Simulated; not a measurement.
input.yaml

```yaml
crystal:
  lattice:
    - [2.512256127, 0.0, 0.0]
    - [-1.2561280635, 2.1756776269, 0.0]
    - [0.0, 0.0, 4.056198788]
  atoms:
    - { symbol: Co, position: [0.3333333333, 0.6666666667, 0.25], spin: 1.714 }
    - { symbol: Co, position: [0.6666666667, 0.3333333333, 0.75], spin: 1.714 }
hamiltonian:
  xc: revpbe
  pseudopotentials:
    kind: paw
    paw:
      Co: "pseudopotentials/Co.paw"
basis:
  ecutwfc: 420
  fft_grid_basis: typed
kpoints:
  mp_grid: { grid: [7, 7, 4], shift: [0, 0, 0] }
magnetization:
  spin_polarized: true
scf:
  occupations: { method: fermi_dirac, width: 0.1 }
```

Output

```
Engine: dft, x86_64-unknown-linux-gnu
Pseudopotentials: kind: paw
Pseudopotential: Co, paw, valence charge 17, recommended cutoff 420 eV (normal) 
Functional definition: revPBE
  parameter kappa = 1.245
  parameter beta = 0.06672455060314922
  exchange = pbe_x(kappa = kappa, mu = beta*pi^2/3)
  correlation = pbe_c(beta = beta)
Crystal: 2 atoms, lattice volume = 22.171 Å³
Basis set: ecut = 420 eV, 415 PW (Γ)
Bands: 23, of which v1, the nominal top of the filled ones, is band 17 counted from 1 (16 counted from 0)
Symmetry: 24 space group operations
Space group: P63/mmc (ITA 194), of the structure as read, at distance tolerance 2.8e-5 Å
Magnetic group: BNS 194.263 (UNI 1493), of the structure as read, at distance tolerance 2.8e-5 Å
k-points: 24 of 196
Non-local potential: Co, projectors of the file, l = 0: 3, l = 1: 2, l = 2: 3, l = 3: 1
PAW form: soft (Blöchl's): semilocal exchange-correlation on the pseudo side does not see the compensation charge
PAW frozen core: Co, regenerated for the run's functional, and the local potential with it (the file was generated under x = pbe(κ = 0.804, μ = 0.2195149727645171), c = pbe(β = 0.06672455060314922))
PAW one-centre angular grid: Co, 590 points (default); XC on 64 Gauss nodes
Initial density: superposition of atomic densities (chi_scale 0.1, normalization cell)
Starting moments: Σ|m| = 3.428 μB on 2 of 2 sites
Initial wavefunctions: pseudopotential atomic-orbital guess
Functional: x = revpbe(κ = 1.245, μ = 0.2195149727645171), c = pbe(β = 0.06672455060314922)
SCF iter   1: F=—  HF=-10258.631650 eV  |F-HF|=—  |Δ(HF+E_count)|=         —  Δρ=1.11e-1 (↑1.48e-2 ↓1.11e-1)  dr2=2.03e0  dr2_m=4.86e-1  M=3.484 μB ∫|m|=3.633 μB  β_m=0.30  ethr=3.10e-3  ⟨swp⟩=5.0  Hψ=4062  notcnv=0
Mixer restart at iter 1: flushing history
SCF iter   2: F=—  HF=-10258.047451 eV  |F-HF|=—  |Δ(HF+E_count)|=   5.84e-1  Δρ=5.72e-2 (↑3.43e-2 ↓5.72e-2)  dr2=1.36e-1  dr2_m=4.13e-1  M=3.548 μB ∫|m|=3.749 μB  β_m=0.42  ethr=3.10e-3  ⟨swp⟩=2.4  Hψ=1977  notcnv=0  defer=6
SCF iter   3: F=—  HF=-10258.722919 eV  |F-HF|=—  |Δ(HF+E_count)|=   6.75e-1  Δρ=2.27e-2 (↑2.27e-2 ↓1.90e-2)  dr2=3.67e-3  dr2_m=8.66e-2  M=3.484 μB ∫|m|=3.748 μB  β_m=0.57  ethr=4.01e-4  ⟨swp⟩=2.3  Hψ=1742  notcnv=0  defer=6
SCF iter   4: F=—  HF=-10259.191599 eV  |F-HF|=—  |Δ(HF+E_count)|=   4.69e-1  Δρ=1.24e-2 (↑1.24e-2 ↓9.43e-3)  dr2=6.24e-2  dr2_m=1.04e-3  M=3.398 μB ∫|m|=3.706 μB  β_m=0.79  ethr=1.08e-5  ⟨swp⟩=2.0  Hψ=2199  notcnv=0  defer=6
SCF iter   5: F=—  HF=-10259.266679 eV  |F-HF|=—  |Δ(HF+E_count)|=   7.51e-2  Δρ=2.83e-3 (↑2.83e-3 ↓5.65e-4)  dr2=1.50e-3  dr2_m=3.87e-4  M=3.333 μB ∫|m|=3.655 μB  β_m=0.89  ethr=1.08e-5  ⟨swp⟩=2.0  Hψ=2313  notcnv=0  defer=6
SCF iter   6: F=—  HF=-10259.271842 eV  |F-HF|=—  |Δ(HF+E_count)|=   5.16e-3  Δρ=1.33e-3 (↑1.33e-3 ↓5.13e-4)  dr2=3.62e-4  dr2_m=4.38e-5  M=3.311 μB ∫|m|=3.649 μB  β_m=0.85  ethr=4.40e-6  ⟨swp⟩=2.0  Hψ=2114  notcnv=0  defer=6
SCF iter   7: F=—  HF=-10259.271782 eV  |F-HF|=—  |Δ(HF+E_count)|=   6.01e-5  Δρ=4.80e-4 (↑2.21e-4 ↓4.80e-4)  dr2=1.67e-5  dr2_m=2.32e-5  M=3.311 μB ∫|m|=3.649 μB  β_m=0.92  ethr=1.06e-6  ⟨swp⟩=2.1  Hψ=1535  notcnv=0  defer=6
SCF iter   8: F=—  HF=-10259.271783 eV  |F-HF|=—  |Δ(HF+E_count)|=   8.30e-7  Δρ=1.44e-4 (↑3.91e-5 ↓1.44e-4)  dr2=2.93e-6  dr2_m=1.30e-6  M=3.310 μB ∫|m|=3.649 μB  β_m=0.92  ethr=4.92e-8  ⟨swp⟩=1.6  Hψ=1274  notcnv=0  defer=6
SCF iter   9: F=—  HF=-10259.271782 eV  |F-HF|=—  |Δ(HF+E_count)|=   7.10e-7  Δρ=1.31e-5 (↑1.31e-5 ↓2.75e-6)  dr2=2.16e-8  dr2_m=9.55e-9  M=3.310 μB ∫|m|=3.648 μB  β_m=0.89  ethr=8.62e-9  ⟨swp⟩=1.8  Hψ=1284  notcnv=0  defer=6
SCF iter  10: F=-10259.271782 eV  HF=-10259.271782 eV  |F-HF|=3.71e-9  |Δ(HF+E_count)|=   5.22e-9  Δρ=5.46e-6 (↑7.49e-7 ↓5.46e-6)  dr2=4.90e-9  dr2_m=1.31e-9  M=3.310 μB ∫|m|=3.648 μB  ethr=6.36e-11  ⟨swp⟩=1.0  Hψ=2956  notcnv=0
SCF 1 converged in 10 iterations: F = -10259.271782 eV  dr2 = 4.90e-9
SCF converged after 10 iterations
Magnetization: 3.3098 μB (18.6549 up, 15.3451 down)
Absolute magnetization: 3.6494 μB (∫|ρ↑−ρ↓|, with the PAW one-centre terms)
Spin contamination: 0.0638 ħ² per cell (⟨S²⟩ above its minimum at these occupations)
Per-site moments (μB) at R_I (Å): [(1.7328192629985706, 1.0285236845742456), (1.7328192629985713, 1.0285236845742456)]
Free energy (F): -10259.271782 eV
Harris-Foulkes:  -10259.271782 eV  (|F-HF|=3.71e-9)
Internal energy: -10259.199652 eV  (E = F + TS)
E sigma→0 (E₀):  -10259.235717 eV
Entropy (-TS):   -0.072130 eV (-36.065 meV/atom)
Fermi energy:    18.318358 eV
--- Per-component energies (eV) ---
  E_band       = -501.291062
  E_kinetic    = 905.656001
  E_local      = -5725.217248  (includes V_loc(G=0)·N_el)
  E_nonlocal   = 907.372257
  E_hartree    = 2398.318630
  E_xc         = -317.830773
  E_vxc        = -409.647689  (∫ρ·V_xc dr)
  E_paw        = -3037.134145  (= ΣΔE_a)
  E_vpaw       = -976.098772  (= ΣTr[D̂ρ^β])
  E_aug_tail   = 0.000181  (compensation charges beyond the density's cutoff)
  E_ewald      = -5390.298647
  E_core_change = -0.065908  (= ΣΔE_core)
  E_smearing   = -0.072130  (= −TS)
  E_closure    = 0.000000  (closes the sum)
  Σ components = -10259.271782   (vs F -10259.271782, Δ=0.00e0)
```

Timing: the run behind this (2 atoms in its input) took 0.72 s of wall time on 4 threads (processor not recorded). The program was a development build.
